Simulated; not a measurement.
## Structure optimisation: scandium, fcc

Method: DFT, BLYP, plane waves (420 eV) with PAW, scalar-relativistic. (PAW data from PBE, frozen cores regenerated.)

k-point mesh 12×12×12, Fermi-Dirac smearing 0.1 eV, no spin polarisation. Cell and atoms relax.

Starting structure:

```yaml
crystal:
  lattice:
    - [0.0, 2.3208600778, 2.3208600778]
    - [2.3208600778, 0.0, 2.3208600778]
    - [2.3208600778, 2.3208600778, 0.0]
  atoms:
    - { symbol: Sc, position: [0.0, 0.0, 0.0] }
hamiltonian:
  xc: blyp
  pseudopotentials:
    kind: paw
    paw:
      Sc: "pseudopotentials/Sc.paw"
basis:
  ecutwfc: 420
  fft_grid_basis: typed
kpoints:
  mp_grid: { grid: [12, 12, 12], shift: [0, 0, 0] }
magnetization:
  spin_polarized: false
scf:
  occupations: { method: fermi_dirac, width: 0.1 }
relax:
  max_steps: 60
  f_tol: 0.01
  cell: {}
output:
  write_density: true
  write_potential: true
  elf: true
  volumetric_format: npy
```

Problem. What cell does the relaxation end in?

Solution. Fm-3m with a = 4.646 Å; 25.07 Å³ per atom against 25.00 at the start (0.3 %).

Problem. How much energy does the relaxation gain?

Solution. 0.0 meV per atom.

Path of the relaxation (the plane waves are chosen anew near the end, which can shift the energy a little):

```
step  E − E(final) (meV/atom)  V (Å³/atom)  P (GPa)  max force (eV/Å)
   0                     0.03       25.002     0.13             0.000
   1                     0.01       25.072    -0.01             0.000
   2                     0.00       25.072    -0.01             0.000
```

The BLYP relaxation behind this took 2.7 s on 2 threads of Intel Xeon Platinum 8488C (Sapphire Rapids). The command was `dft run input.yaml --threads 2 --pin off --max-ram 5120MiB --backend cpu --events-out ev --progress --plain --runs-dir out`. The host was shared, so the time is rough. The program was a development build.
